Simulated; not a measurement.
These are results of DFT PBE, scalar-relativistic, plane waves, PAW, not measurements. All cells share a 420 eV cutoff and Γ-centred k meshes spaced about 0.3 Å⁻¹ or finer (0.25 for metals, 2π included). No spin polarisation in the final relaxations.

All energies are static (0 K, no zero-point motion). All come from trial cells, and lower structures may exist.

Task: Order these relaxed structures of Sc₃S₅ by energy, lowest first, with the energy over the lowest of them.
A.

```cif
data_structure
_symmetry_space_group_name_H-M 'Cmcm'
_symmetry_Int_Tables_number 63
_cell_length_a 5.1358
_cell_length_b 12.6242
_cell_length_c 11.4758
_cell_angle_alpha 90.000
_cell_angle_beta 90.000
_cell_angle_gamma 90.000
_cell_volume 744.03
loop_
_atom_site_label
_atom_site_type_symbol
_atom_site_symmetry_multiplicity
_atom_site_Wyckoff_symbol
_atom_site_fract_x
_atom_site_fract_y
_atom_site_fract_z
_atom_site_occupancy
Sc1 Sc 8 f 0.50000 0.34485 0.44063 1
Sc2 Sc 4 c 0.00000 0.20342 0.25000 1
S1 S 8 f 0.00000 0.03395 0.37265 1
S2 S 8 f 0.00000 0.31998 0.43031 1
S3 S 4 c 0.50000 0.24048 0.25000 1
```

B.

```cif
data_structure
_symmetry_space_group_name_H-M 'C2/m'
_symmetry_Int_Tables_number 12
_cell_length_a 11.7131
_cell_length_b 5.1213
_cell_length_c 8.0820
_cell_angle_alpha 90.000
_cell_angle_beta 132.780
_cell_angle_gamma 90.000
_cell_volume 355.83
loop_
_atom_site_label
_atom_site_type_symbol
_atom_site_symmetry_multiplicity
_atom_site_Wyckoff_symbol
_atom_site_fract_x
_atom_site_fract_y
_atom_site_fract_z
_atom_site_occupancy
Sc1 Sc 2 a 0.00000 0.00000 0.00000 1
Sc2 Sc 4 i 0.19521 0.00000 0.60675 1
S1 S 4 i 0.78179 0.50000 0.38081 1
S2 S 4 i 0.92148 0.00000 0.22438 1
S3 S 2 b 0.00000 0.50000 0.00000 1
```

Result: A (0 meV/atom), B (34 meV/atom). Forms: A Cmcm; B C2/m. Counting S atoms around Sc (those within 1.25 times the shortest such distance or 1.15 times the sum of covalent radii, 1.27 where that leaves under three): A has Sc 6; B has Sc 6.

In C2/m an odd number of electrons in the primitive cell allows no gap without spin; a larger cell or a magnetic state could open one. A magnetic state wasn't ruled out in cells without spin, among them Cmcm. Cells relaxed within their symmetry can be saddle points. Some types were kept out of the candidates beforehand, so the set may lack a known form.

Cost: 4 of the runs behind this (PBE cell relaxation; inputs of 8 to 16 atoms) took 42 s to 8.7 min of wall time each, on one thread of Arm Neoverse V1. Launch command: `dft run input.yaml --threads 1 --pin off --max-ram 2560MiB --backend cpu --events-out ev --progress --plain --runs-dir out`. The hosts were shared with other jobs. The program was a development build.
